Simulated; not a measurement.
Two states of CsNiCl$_{3}$

```
CELL_PARAMETERS angstrom
7.24586 -0.00244 0.01233
-3.62504 6.33952 0.01036
0.01032 0.01597 6.07365
ATOMIC_POSITIONS crystal
Cs 0.38704 0.72818 0.74770
Cs 0.59236 0.26907 0.30682
Ni 0.98077 0.01050 0.98529
Ni 0.96844 0.96055 0.50119
Cl 0.19332 0.87550 0.23383
Cl 0.29589 0.16848 0.72785
Cl 0.16316 0.29114 0.24061
Cl 0.84658 0.16761 0.72236
Cl 0.65272 0.87975 0.28906
Cl 0.80880 0.67254 0.76202
```

Level: PBE, with U_eff = 4.65 eV on Ni d (all-electron-ortho-atomic projectors); 420 eV; 3×3×3 (shifted by 0.5, 0, 0 steps) mesh; fermi-dirac occupations (width 0.1 eV); the program, fixed geometry.

State A: Ni3 up, Ni4 up (collinear spin). State B: Ni3 up, Ni4 down (collinear spin).

Q: Which state is lower, and how do they differ?

A: They are level within 1 meV an atom.

```csv
state,free energy (meV/atom),largest moment in a small sphere (μB),net moment (μB/cell),gap on mesh (eV),pressure (GPa),largest force (eV/Å)
A,0.6,1.66,4.00,2.17,1.1,2.11
B,0.0,1.66,0.00,2.29,1.1,2.11
```

Origin: a cell with some sites substituted, so it need not be a known compound. Caveats: an odd or shifted mesh can miss the band edges, so this level's true gap may be smaller; atoms or cell far from equilibrium; gaps of Fe, Co and Ni magnets come out low on these datasets.

Two timed runs behind this (inputs of 10 atoms) took 68 s of wall time each, on 2 threads (processor not recorded). The program was a development build.
